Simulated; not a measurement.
Method: DFT PBE, scalar-relativistic, plane waves, PAW. Cutoff 420 eV, Γ-centred meshes of about 0.25 Å⁻¹ or finer for metals and 0.3 Å⁻¹ for insulators (2π included), Gaussian smearing. No spin polarisation.

Temperature and zero-point effects are left out.

Two forms of Ca₂GeN₂ were relaxed alike.

A.

Space group Immm (No. 71). a = 4.103 Å, b = 4.910 Å, c = 10.240 Å, α = 90.00°, β = 90.00°, γ = 90.00°
```json
{"atom": "Ca", "site": "4j", "symmetry": "mm2", "x": "0.5000", "y": "0.0000", "z": "0.6949"}
{"atom": "Ge", "site": "2a", "symmetry": "mmm", "x": "0.0000", "y": "0.0000", "z": "0.0000"}
{"atom": "N", "site": "4i", "symmetry": "mm2", "x": "0.0000", "y": "0.0000", "z": "0.8212"}
```

B.

Space group Immm (No. 71). a = 3.195 Å, b = 4.883 Å, c = 9.706 Å, α = 90.00°, β = 90.00°, γ = 90.00°
| atom | site | symmetry | x | y | z |
| --- | --- | --- | --- | --- | --- |
| Ca | 4i | mm2 | 0.5000 | 0.5000 | 0.8318 |
| Ge | 2a | mmm | 0.0000 | 0.0000 | 0.0000 |
| N | 4j | mm2 | 0.0000 | 0.5000 | 0.6447 |

Question: Which is lower in energy, and by how much?

Answer: A is lower, by 31 meV/atom. A has space group Immm (No. 71), 20.6 Å³/atom and no gap on its mesh; B has space group Immm (No. 71), 15.1 Å³/atom and no gap. Counting N atoms around Ca and Ge (those within 1.25 times the shortest such distance or 1.15 times the sum of covalent radii, 1.27 where that leaves under three), A has Ca 4, Ge 2 and B has Ca 4, Ge 4. The lower one is the more open, so pressure narrows the difference. Both come from trial cells of a structure search, whose lowest cell (C2/m, 16.0 Å³/atom) lies 0.31 eV/atom below the lower of the two. The part of the Crystallography Open Database at hand lists Ca2GeN2 in space group No. 135, which no cell shown has.

Cells relaxed within their symmetry can be saddle points. Some types were kept out of the candidates beforehand, so the set may lack a known form.

Time and hardware: 3 of the runs behind this (PBE cell relaxation; inputs of 5 to 20 atoms) needed 58 to 86 s of wall time each, on 1 to 4 threads of AMD EPYC 9R45 (Zen 5). Launch command of the longest: `dft run input.yaml --threads 1 --pin off --max-ram 2560MiB --backend cpu --events-out ev --progress --plain --runs-dir out`. The hosts were shared, so the times are rough. The program was a development build.
